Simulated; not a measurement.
## LuBr3 (P6/mmm)

Method: DFT PBE, scalar-relativistic, plane waves, PAW.

Settings: cutoff 420 eV, Γ-centred mesh 6×6×6 on the computed 4-atom cell, Gaussian smearing of 0.02 eV; no spin polarisation.

The structure is relaxed at this level of theory with its symmetry kept, and needn't be the ground state of this composition.

```
Lu Br
1.0
     5.26618    0.00000    0.00000
    -2.63309    4.56064    0.00000
     0.00000    0.00000    5.46118
Lu Br
1 3
Direct
  0.00000 0.00000 0.82193
  0.33333 0.66667 0.82222
  0.66667 0.33333 0.82222
  0.00000 0.00000 0.32192
```

| Property | Result |
| --- | --- |
| Space group | P6/mmm (No. 191) |
| Volume per atom | 32.79 Å³ |
| Formation energy from the elements' standard states (uncorrected) | -1.531 eV/atom |
| Kohn–Sham band gap | 2.31 eV |
| Orbital (Löwdin) character of the top 1 eV of the valence band | Br 4p 86 %, Lu 5d 11 % |
| Orbital (Löwdin) character of the lowest 1 eV of the conduction band | Lu 5d 82 %, Br 4p 7 %, unprojected 5 % |
| Bader charge by site (e) | Lu (1 in the cell) 2.00, Br (2 in the cell) -0.67, Br (1 in the cell) -0.66 |

Spin-orbit coupling is left out, which matters for the bands of heavy elements.

The cell was found from a structure generator's guess, not taken from experiment. Kohn–Sham gaps at this level usually fall short of measured ones. Löwdin shares on free-atom orbitals overweight diffuse shells in the empty bands.

Wall time of the runs with 4 atoms in the input, where recorded: PBE cell relaxation, 22 s; PBE single point, 82 s. They ran on one thread of Arm Neoverse V2. Launch command: `dft run input.yaml --threads 1 --pin off --max-ram 2560MiB --backend cpu --events-out ev --progress --plain --runs-dir out`. The times give a sense of scale, and aren't a controlled comparison. The hosts were shared with other jobs. The program was a development build.
